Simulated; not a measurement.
Crystal: TaP.

```
CELL_PARAMETERS angstrom
0.00000 2.78673 2.78673
2.78673 0.00000 2.78673
2.78673 2.78673 0.00000
ATOMIC_POSITIONS crystal
Ta 0.00000 0.00000 0.00000
P 0.75000 0.75000 0.75000
```

The cell was built by a generator and needn't be a form met in nature.

- Program: an electronic-structure code
- Task: relaxation of cell and atoms
- Functional: PBE0
- Potentials or basis: built-in PAW
- Cutoff: 420 eV (not typed: the program's choice for these potentials)
- k mesh: 4 × 4 × 4
- Occupations: fermi-dirac, width 0.05 eV
- Spin: no spin polarisation

At the start: volume 21.64 Å³/atom.

Task: How do energy, volume and symmetry change on relaxing?

Result: It ends after 4 steps and the volume is 21.17 Å³/atom (-2.2 %); space group F-43m (No. 216, to 0.05 Å).

The path:
```csv
step,energy change (eV),largest force (eV/Å),volume (Å³)
1,0.0000,0.0000,43.28
2,-0.0082,0.0000,42.02
3,-0.0090,0.0000,42.33
4,-0.0088,0.0000,42.33
```

Final structure:
```
Ta P
1.0
     0.00000    2.76616    2.76616
     2.76616    0.00000    2.76616
     2.76616    2.76616    0.00000
Ta P
1 1
Direct
  0.00000 0.00000 0.00000
  0.75000 0.75000 0.75000
```

Caveat: the k mesh is coarse (spacing up to 0.49 Å⁻¹), so the values aren't converged, least of all with exact exchange; the plane-wave basis is chosen anew once the cell has moved, so the energies of steps on either side of that aren't comparable; the PAW data sets come from PBE, with cores solved anew for the run's functional, which leaves a small shift of forces and pressure.

Run time: a run of the PBE0 cell relaxation behind this (2 atoms in its input) took 27 s of wall time on 2 threads of Arm Neoverse V1, with a peak memory of 0.62 GiB. Command: `dft run input.yaml --threads 2 --pin off --max-ram 5632MiB --backend cpu --events-out ev --progress --plain --runs-dir out`. The host was shared with other jobs. The program was a development build.
